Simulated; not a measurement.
# KGaCl4: ⁷¹Ga NMR of the central transition

Cell: a refined structure from the COD, ions relaxed with PBE at fixed cell.

Space group P2_1/c (No. 14); a = 7.2230, b = 10.4377, c = 11.4585 Å, β = 125.71°.

```csv
site,Wyckoff,site symmetry,x,y,z
K,4e,1,0.0256,0.7036,0.2075
Ga,4e,1,0.5714,0.4570,0.3159
Cl9,4e,1,0.2011,0.0771,0.6700
Cl13,4e,1,0.7451,0.2880,0.4532
Cl17,4e,1,0.2867,0.9788,0.3094
Cl21,4e,1,0.3802,0.3681,0.5629
```

One atom of each set is listed.

Level of theory: DFT, r2SCAN, plane waves and PAW, scalar-relativistic, 500 eV cutoff, Γ-centred 5×3×3 k-points, Fermi–Dirac smearing 0.02 eV.

⁷¹Ga has I = 3/2 and Q = 107.0 mb (Pyykkö 2018); at 23.5 T its Larmor frequency is ν₀ = 306.0 MHz. Only the quadrupole interaction is simulated: positions count from each site's isotropic chemical shift, and J coupling is left out, as are shift anisotropy and dipolar coupling, which fast spinning averages.

Simulated pattern of one Ga site (fast magic-angle spinning, Gaussian broadening 0.05 kHz):

offset (kHz), height and a bar:
```
   -2.060          0 
   -1.966          4 #
   -1.872         12 ####
   -1.778         19 ######
   -1.684         20 ######
   -1.590         22 ######
   -1.495         23 #######
   -1.401         25 ########
   -1.307         28 ########
   -1.213         31 #########
   -1.119         48 ##############
   -1.025        100 ##############################
   -0.931         99 ##############################
   -0.837         89 ###########################
   -0.743         63 ###################
   -0.648         52 ################
   -0.554         45 ##############
   -0.460         40 ############
   -0.366         37 ###########
   -0.272         34 ##########
   -0.178         32 ##########
   -0.084         30 #########
    0.010         10 ###
    0.104          0
```

**Question.** Which |C_Q| and η does the pattern imply?

**Answer.** The pattern spans 1.96 kHz before broadening and its centre of gravity is at -0.874 kHz, which fixes P_Q; the places of the horns and steps fix η. That gives P_Q = 3.27 MHz, |C_Q| = 2.92 MHz and η = 0.87. The sign of C_Q can't be read from the pattern.

The largest force is 0.3 eV/Å, so the atoms aren't at the calculated equilibrium and relaxing them would move these values.

Run time: the run behind this (24 atoms in its input) took 39 s (wall time) on 4 threads of Intel Xeon Platinum 8559C (Emerald Rapids). Command: `dft run input.yaml --threads 4 --pin off --max-ram 8192MiB --backend cpu --events-out ev --progress --plain --runs-dir out`. The host was shared, and the program was a development build.
